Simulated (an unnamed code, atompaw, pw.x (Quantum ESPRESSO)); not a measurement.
## Equation-of-state test of one PAW (atompaw) potential (germanium)

atompaw 4.2.0.5 input, output lines left out:

```
Ge 32
GGA-PBE scalarrelativistic loggrid 1500 logderivrange -3 5 201
4 4 3 0 0 0
4 0 1.5
4 1 2.5
0 0 0
c
c
c
v
c
c
v
c
2
2.70 2.05 1.12 2.35
y
0.15
n
y
3.4
n
y
0.15
n
custom rrkj gramschmidtortho sinc
bessel
1.85
2.70
2.70
2.50
2.70
```

Atomic tests: cutoffs needed: 8 Ry and 12 Ry (the cutoffs (Ry, on a coarse ladder) from which the occupation-weighted sum of valence levels, in a spherical-Bessel basis at the reference potential, stays within 10 and 1 mRy of its value at 400 Ry); ghost test: no extra level below or beside the all-electron valence levels (s, p, d, f tested) (spherical-Bessel basis up to 400 Ry, 20 bohr box); lowest eigenvalue of the overlap operator: 0.09 (s channel).

Crystal test: diamond Ge in pw.x 7.5, no spin, 8³ k-points, Fermi–Dirac smearing 0.01 Ry, cutoffs 40/400 Ry. The reference is all-electron LAPW (unnamed code) with the same functional, mesh and smearing; V0 and B0 come from Birch–Murnaghan fits to the pressures at five volumes. Errors are pseudo minus all-electron; Δ is the rms difference of the E(V) curves that follow from these fits, minima aligned, over ±6 % about the mean V0. Mesh and smearing are coarse, so the numbers serve the comparison and aren't converged zero-temperature values; the lattice is a test structure that the element need not adopt.

All-electron: a0 = 5.765 Å (V0 = 23.95 Å³/atom), B0 = 57.6 GPa.

How far does the potential miss the all-electron equation of state?

mean pressure error (GPa): -0.02; a0 (Å): 5.764; a0 error (%): -0.02; B0 error (%): +3.5; Δ (meV/atom): 0.3. The largest radius (2.70 bohr) exceeds half the bond length (2.36 bohr), so the spheres overlap, which is one possible source of error among others.

```json
{"V (Å³/atom)": "22.753", "P all-electron (GPa)": "3.34", "P pseudo (GPa)": "3.42"}
{"V (Å³/atom)": "23.352", "P all-electron (GPa)": "1.55", "P pseudo (GPa)": "1.57"}
{"V (Å³/atom)": "23.951", "P all-electron (GPa)": "0.00", "P pseudo (GPa)": "-0.03"}
{"V (Å³/atom)": "24.550", "P all-electron (GPa)": "-1.34", "P pseudo (GPa)": "-1.42"}
{"V (Å³/atom)": "25.149", "P all-electron (GPa)": "-2.50", "P pseudo (GPa)": "-2.61"}
```

At the middle volume, how do free energy and pressure move when the wave cutoff is lowered (ecutrho held at 400 Ry)?

```tsv
cutoff (Ry)	shift of F (meV/atom)	shift of P (GPa)
18	+4.7	+0.03
24	+2.3	+0.02
32	+1.2	+0.00
```

The run at the middle volume (29 k-points, 10 iterations) took about 18 s on one core of a shared host (Intel(R) Xeon(R) Platinum 8259CL CPU @ 2.50GHz, 96 threads, 755 GiB, load 43).
